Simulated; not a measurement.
TiS2 (CdI2 type): gap against strain (uniaxial along x, other directions held)

TiS2 (CdI2 type), relaxed with r2SCAN+rVV10 in a plane-wave code, then strained (uniaxial along x, other directions held; changes of length per length, axes as in the cell below) with the atoms relaxed again within the symmetry that is left. It is trigonal, P-3m1 (No. 164); a = 3.411 Å, c = 5.739 Å in the conventional setting, 19.27 Å³ an atom. Ti is surrounded by 6 S at 2.42 Å; S is surrounded by 3 Ti at 2.42 Å. Calculated for a static, non-magnetic cell.

```
CELL_PARAMETERS angstrom
3.41060 0.00000 0.00000
-1.70530 2.95367 0.00000
0.00000 0.00000 5.73872
ATOMIC_POSITIONS crystal
Ti 0.00000 0.00000 0.00000
S 0.33333 0.66667 0.24491
S 0.66667 0.33333 0.75509
```

Gaps are the least over each mesh (HSE06 6×6×4 when unstrained) and the special points, which keep their unstrained names.

```csv
strain (%),"gap, HSE06 (eV)","edges, HSE06"
-2.46,0.268,Γ → L
0.0,0.614,Γ → L
+1.5,0.656,Γ → L
+2.5,0.683,Γ → L
+2.66,0.687,Γ → L
+5.81,0.743,Γ → L
```

Between zero and the nearest strains the slope of the HSE06 gap against strain is +0.140 eV per percent for negative and +0.028 for positive strain.

The meshes of the hybrids are coarse, so their gaps aren't converged to the digits shown.

Cost: 6 timed runs behind this (HSE06 single point; inputs of 3 atoms) needed 38 s to 6.4 min of wall time each (median 1.9 min), on 2 to 4 threads of Intel Xeon Platinum 8559C (Emerald Rapids), where recorded. Some hosts were shared with other jobs. The program was a development build.
